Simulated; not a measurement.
## Structure optimisation: nickel, omega (AlB2-type)

Theory: DFT, revPBE, plane waves (420 eV) with PAW, scalar-relativistic. The PAW files were generated under PBE, with cores re-solved for the functional.

k-point mesh 9×9×13, Fermi-Dirac smearing 0.1 eV, no spin polarisation. Cell and atoms relax.

Starting structure:

```yaml
crystal:
  lattice:
    - [3.9540713024, 0.0, 0.0]
    - [-1.9770356512, 3.4243261962, 0.0]
    - [0.0, 0.0, 2.4238457083]
  atoms:
    - { symbol: Ni, position: [0.0, 0.0, 0.0] }
    - { symbol: Ni, position: [0.3333333333, 0.6666666667, 0.5] }
    - { symbol: Ni, position: [0.6666666667, 0.3333333333, 0.5] }
hamiltonian:
  xc: revpbe
  pseudopotentials:
    kind: paw
    paw:
      Ni: "pseudopotentials/Ni.paw"
basis:
  ecutwfc: 420
  fft_grid_basis: typed
kpoints:
  mp_grid: { grid: [9, 9, 13], shift: [0, 0, 0] }
magnetization:
  spin_polarized: false
scf:
  occupations: { method: fermi_dirac, width: 0.1 }
relax:
  max_steps: 60
  f_tol: 0.01
  cell: {}
output:
  write_density: true
  write_potential: true
  elf: true
  volumetric_format: npy
```

Q: What cell does the relaxation end in?

A: P6/mmm with a = 4.021 Å, c = 2.420 Å (c/a = 0.602); 11.30 Å³ per atom against 10.94 at the start (3.3 %).

Q: How much energy does the relaxation gain?

A: 9.4 meV per atom.

Spin polarisation is off here; a magnetic state may lie lower.

Timing: the revPBE relaxation behind this (3 atoms in its input) took 13 s of wall time on 2 threads (processor not recorded). The program was a development build.
